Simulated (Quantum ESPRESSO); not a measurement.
Crystal: TiP.

```
CELL_PARAMETERS angstrom
0.00000 2.77530 2.77530
2.77530 0.00000 2.77530
2.77530 2.77530 0.00000
ATOMIC_POSITIONS crystal
Ti 0.50000 0.50000 0.50000
P 0.25000 0.25000 0.25000
```

The cell was built by a generator and needn't be a form met in nature.

```yaml
Program: Quantum ESPRESSO 7.5
Task: phonons
Functional: vdW-DF-cx
Potentials_or_basis: GBRV 1.5 PBE
Cutoff: 612 eV
Density_cutoff: 4898 eV
k_mesh: 7 × 7 × 7
Occupations: cold, width 0.2 eV
Spin: no spin polarisation
Mixing_beta: 0.5
Most_SCF_iterations: 120
SCF_threshold: 4e-10 Ry
```

The cell and the atoms were relaxed first, to 20.85 Å³/atom (a = 3.893 Å, b = 3.893 Å, c = 3.893 Å, α = 60.00°, β = 60.00°, γ = 60.00°), and the response was taken there.

**Question.** Which optical modes does the crystal have at the zone centre, and which show in infrared and Raman spectra?

**Answer.** The optical modes are T2. Infrared active: T2. Raman active: T2.

Optical modes at Γ, degenerate ones joined:
| cm⁻¹ | components | symmetry | active in |
| --- | --- | --- | --- |
| 380 | 3 | T2 | IR and Raman |

Caveat: the mesh is thin for the phonons of a metal; the potentials were made for another functional, which shifts forces and pressure.

Run time: the vdW-DF-cx phonon run behind this took 6.9 min (wall time) on one thread of Arm Neoverse V2. The host was shared, so the time is rough.
